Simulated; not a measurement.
## Calculated ¹⁷O NMR of the central transition for As2O3

Cell: an entry of the Crystallography Open Database (COD), its atoms then relaxed with PBE in this cell.

Space group Fd-3m:1 (No. 227); a = 11.0734 Å.

```csv
site,Wyckoff,site symmetry,x,y,z
As,32e,.3m,0.3956,0.3956,0.8956
O,48f,2.mm,0.5723,0.7500,0.2500
```

One atom of each set is listed; the run and its k-mesh use a cell of 20 atoms with edges of 7.83, 7.83, 7.83 Å.

All values are calculated (DFT, r2SCAN, plane waves and PAW, scalar-relativistic, 500 eV cutoff, Γ-centred 3×3×3 k-points, Fermi–Dirac smearing 0.02 eV), not measured.

¹⁷O has I = 5/2 and Q = -25.58 mb (Pyykkö 2018); at 18.8 T its Larmor frequency is ν₀ = 108.6 MHz. Only the quadrupole interaction is simulated: positions count from each site's isotropic chemical shift, and J coupling is left out, as are shift anisotropy and dipolar coupling, which fast spinning averages.

Q: What does the ¹⁷O spectrum (fast magic-angle spinning) show for each site?

A: 

```tsv
site	first shell	C_Q (MHz)	η	P_Q (MHz)	δ_QIS (ppm)	breadth (kHz)
O	2 As at 1.83 Å, angle 127°	-7.54	0.81	8.32	-35.3	8.67
```

δ_QIS = −(ν_Q²/30ν₀²)[I(I+1) − 3/4](1 + η²/3) × 10⁶ ppm with ν_Q = 3|C_Q|/[2I(2I−1)]; it falls as 1/B₀² in ppm, and the breadth as 1/B₀ in kHz.

The largest force is 0.6 eV/Å, so the atoms aren't at the calculated equilibrium and relaxing them would move these values.

Timing: the run behind this (20 atoms in its input) needed 26 s (wall time) on one thread of Intel Xeon Platinum 8375C (Ice Lake). Command: `dft run input.yaml --threads 1 --pin off --max-ram 2560MiB --backend cpu --events-out ev --progress --plain --runs-dir out`. The host was shared, so the time is rough. The program was a development build.
